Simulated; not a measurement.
**Harmonic thermodynamics of Zn₃CdS₄**

Method: DFT PBE, scalar-relativistic, plane waves, PAW. Settings: 420 eV plane-wave cutoff, Γ-centred 12×12×2 mesh, fixed occupations. No spin polarisation. Phonons by linear response, acoustic sum rule imposed.

Equilibrium structure at this level:
Space group P3m1 (No. 156). a = 3.920 Å, b = 3.920 Å, c = 12.961 Å, α = 90.00°, β = 90.00°, γ = 120.00°
| atom | site | symmetry | x | y | z |
| --- | --- | --- | --- | --- | --- |
| Zn | 1b | 3m. | 0.3333 | 0.6667 | 0.5027 |
| Zn | 1c | 3m. | 0.6667 | 0.3333 | 0.2620 |
| Zn | 1c | 3m. | 0.6667 | 0.3333 | 0.7428 |
| Cd | 1b | 3m. | 0.3333 | 0.6667 | 0.0064 |
| S | 1b | 3m. | 0.3333 | 0.6667 | 0.2032 |
| S | 1b | 3m. | 0.3333 | 0.6667 | 0.6848 |
| S | 1c | 3m. | 0.6667 | 0.3333 | 0.4441 |
| S | 1c | 3m. | 0.6667 | 0.3333 | 0.9241 |

It was reached by relaxing an invented guess, and it needn't be the stable form of this composition. The q mesh is coarse, so values between its points are rough.

Force constants from linear response on a 2×2×1 q mesh, interpolated to a fine mesh.

Phonon density of states, in bins of 5 cm⁻¹:
(bin centre (cm⁻¹), share of modes (%)): (2.5, 0.0), (7.5, 0.0), (12.5, 0.0), (17.5, 0.1), (22.5, 0.2), (27.5, 0.3), (32.5, 0.5), (37.5, 0.7), (42.5, 1.3), (47.5, 1.9), (52.5, 2.2), (57.5, 2.4), (62.5, 2.2), (67.5, 1.7), (72.5, 2.6), (77.5, 2.3), (82.5, 3.5), (87.5, 3.0), (92.5, 2.2), (97.5, 1.2), (102.5, 1.4), (107.5, 2.5), (112.5, 1.2), (117.5, 0.9), (122.5, 0.7), (127.5, 0.6), (132.5, 0.4), (137.5, 0.6), (142.5, 0.9), (147.5, 1.7), (152.5, 1.5), (157.5, 1.3), (162.5, 1.1), (167.5, 2.3), (172.5, 2.5), (177.5, 1.4), (182.5, 0.8), (187.5, 0.0), (192.5, 0.0), (197.5, 0.0), (202.5, 0.0), (207.5, 0.0), (212.5, 0.0), (217.5, 0.0), (222.5, 0.0), (227.5, 0.0), (232.5, 0.0), (237.5, 0.0), (242.5, 0.5), (247.5, 1.6), (252.5, 3.3), (257.5, 4.3), (262.5, 5.4), (267.5, 4.9), (272.5, 3.7), (277.5, 4.7), (282.5, 3.1), (287.5, 1.7), (292.5, 1.8), (297.5, 4.4), (302.5, 3.5), (307.5, 2.6), (312.5, 3.1), (317.5, 1.0), (322.5, 0.3), (327.5, 0.0)

Question: What is the zero-point energy per atom?

Answer: 35.4 meV.

Question: How large are the vibrational entropy and heat capacity at 300 K?

Answer: S = 3.92 k_B and C_V = 2.76 k_B per atom, 92 % of the Dulong–Petit value.

Question: Tabulate them against temperature.

Answer:
```tsv
T (K)	F_vib (meV/atom)	S (k_B/atom)	C_V (k_B/atom)
100	30.7	1.36	1.69
200	12.3	2.84	2.51
300	-17.1	3.92	2.76
400	-54.5	4.72	2.86
500	-98.1	5.37	2.91
600	-146.7	5.90	2.94
700	-199.5	6.36	2.95
800	-256.0	6.75	2.96
900	-315.7	7.10	2.97
1000	-378.3	7.41	2.98
```

Cost: the PBE phonon run behind this took 16 min on 4 threads of AMD EPYC 7R43 (Zen 3), with a peak memory of 3.2 GiB. Command: `dft run input.yaml --threads 4 --pin off --max-ram 8192MiB --backend cpu --events-out ev --progress --plain --runs-dir out`. The host was shared, so the time is rough. The program was a development build.
